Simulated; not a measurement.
An ordered 8-atom cell of In2AsN on the zincblende lattice, 8 atoms and 92 valence electrons in a cell of about 169 Å³, was run 6 times, each time on 4 threads of Arm Neoverse V2 (shared host).

| run | k mesh | irreducible k | cutoff (eV) | plane waves | bands | SCF iterations | wall time | peak host memory (GiB) |
| --- | --- | --- | --- | --- | --- | --- | --- | --- |
| relaxation, PBE | 6×6×2 | 20 | 420 | 3445 | 56 | 71 | 42 s | 0.57 |
| relaxation, r2SCAN | 6×6×2 | 20 | 500 | 4319 | 56 | 33 | ? | ? |
| bands, PBE | 6×6×4 | 30 | 420 | 3323 | 52 | 7 | ? | ? |
| single point, r2SCAN | 6×6×4 | 30 | 500 | 4319 | 52 | 8 | ? | ? |
| single point, HSE06 | 4×4×2 | 12 | 420 | 3323 | 52 | 22 | 2 min | 2.7 |
| single point, PBE+SOC | 6×6×4 | 30 | 420 | 3323 | 104 | 10 | 74 s | 2.1 |

Question: Estimate the missing times and memories.

Answer:

| run | wall time | peak host memory (GiB) |
| --- | --- | --- |
| relaxation, r2SCAN | 35 s | 0.86 |
| bands, PBE | 19 s | 0.78 |
| single point, r2SCAN | 16 s | 0.88 |

Only the levels marked +SOC include spin-orbit coupling.

Small gaps with spin-orbit coupling can be splittings of inverted bands, not the fundamental gap; semilocal functionals often invert bands that the real crystal keeps in order.
